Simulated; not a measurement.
## Cr, beta-Sn type: geometry optimisation

Method: DFT, PBEsol, plane waves (420 eV) with PAW, scalar-relativistic. The PAW files were generated under PBE, with cores re-solved for the functional.

k-point mesh 14×14×10, Fermi-Dirac smearing 0.05 eV, starting moments 1.50, -1.50 μB. Cell and atoms relax.

Starting structure:

```
Cr
1.0
    -2.25922    2.25922    1.23354
     2.25922   -2.25922    1.23354
     2.25922    2.25922   -1.23354
Cr
2
Cartesian
  0.0000 0.0000 0.0000
  0.0000 2.2592 0.6168
```

**Question.** What cell does the relaxation end in?

**Answer.** Fddd with a = 2.359 Å, b = 4.842 Å, c = 7.947 Å; 11.35 Å³ per atom against 12.59 at the start (-9.9 %).

The cell has left the beta-Sn structure type; it ends in Fddd.

**Question.** How much energy does the relaxation gain?

**Answer.** 590.9 meV per atom.

The k-point mesh keeps fewer symmetry operations than the starting structure has, so the cell can leave it.

**Question.** Which magnetic state does it end in?

**Answer.** non-magnetic.

The PBEsol relaxation behind this (2 atoms in its input) needed 8.8 min (wall time) on 2 threads of Arm Neoverse V2. The host was shared, so the time is rough. The program was a development build.
